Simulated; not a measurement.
The calculation used DFT PBE, scalar-relativistic, plane waves, PAW. Settings: cutoff 420 eV, Γ-centred meshes spaced at most about 0.3 Å⁻¹, and about 0.25 Å⁻¹ or finer for metals (2π included), Gaussian smearing. No spin polarisation.

Each guess is relaxed in cell and atoms at zero pressure, on a coarse mesh first where it starts far from rest and then on a converged one. The steps can't lower the symmetry of the start, but it can rise. Energies are static (0 K, no zero-point motion).

Two unrelaxed guesses for Ga2TeO2:

A.

```
Ga Te O
1.0
     3.65313    0.00000    0.00000
    -1.82656    3.16370    0.00000
     0.00000    0.00000   15.67866
Ga Te O
4 2 4
Direct
  0.00000 0.00000 0.60439
  0.00000 0.00000 0.39561
  0.00000 0.00000 0.10439
  0.00000 0.00000 0.89561
  0.66667 0.33333 0.25000
  0.33333 0.66667 0.75000
  0.66667 0.33333 0.50062
  0.33333 0.66667 0.00062
  0.66667 0.33333 0.99938
  0.33333 0.66667 0.49938
```

B.

```
Ga Te O
1.0
    -2.75634    2.75634    3.24949
     2.75634   -2.75634    3.24949
     2.75634    2.75634   -3.24949
Ga Te O
2 1 2
Direct
  0.75000 0.25000 0.50000
  0.25000 0.75000 0.50000
  0.50000 0.50000 0.00000
  0.50000 0.00000 0.50000
  0.00000 0.50000 0.50000
```

Task: Which guess leads to the lower structure, and by how much?

Result: A ends lower, by 0.61 eV/atom. A: P6_3/mmc at 18.1 Å³/atom → P6_3/mmc at 18.1 Å³/atom; B: I4/mmm at 19.8 Å³/atom → I4/mmm at 27.0 Å³/atom. Counting O or Te atoms around Ga (for each partner element, those within 1.25 times its shortest distance or 1.15 times the sum of covalent radii, where it is the nearest in units of that sum or under 1.3; a plus sign parts groups by distance over the sum of covalent radii), the end of A has Ga 3+3 and the end of B has Ga 2. End of A. Conventional cell: a = 3.226 Å, c = 20.065 Å. Ga is surrounded by 3 O at 1.97 Å and 3 Te at 3.15 Å; around Te lie 6 Ga at 3.15 Å and 6 Te at 3.23 Å; O is surrounded by 3 Ga at 1.97 Å. End of B. Conventional cell: a = 6.150 Å, c = 7.145 Å. Ga has 2 O at 1.79 Å, 4 Te at 3.56 Å and 2 Ga at 3.57 Å; Te is surrounded by 4 O at 3.08 Å and 8 Ga at 3.56 Å; O has 2 Ga at 1.79 Å and 2 Te at 3.08 Å.

Ends held by symmetry can be saddle points. Weakly bound directions are ill-defined at this level, which has no dispersion term (P6_3/mmc, I4/mmm), and this can change margins and order among such cells. These runs have no spin–orbit coupling, which can matter for Te.
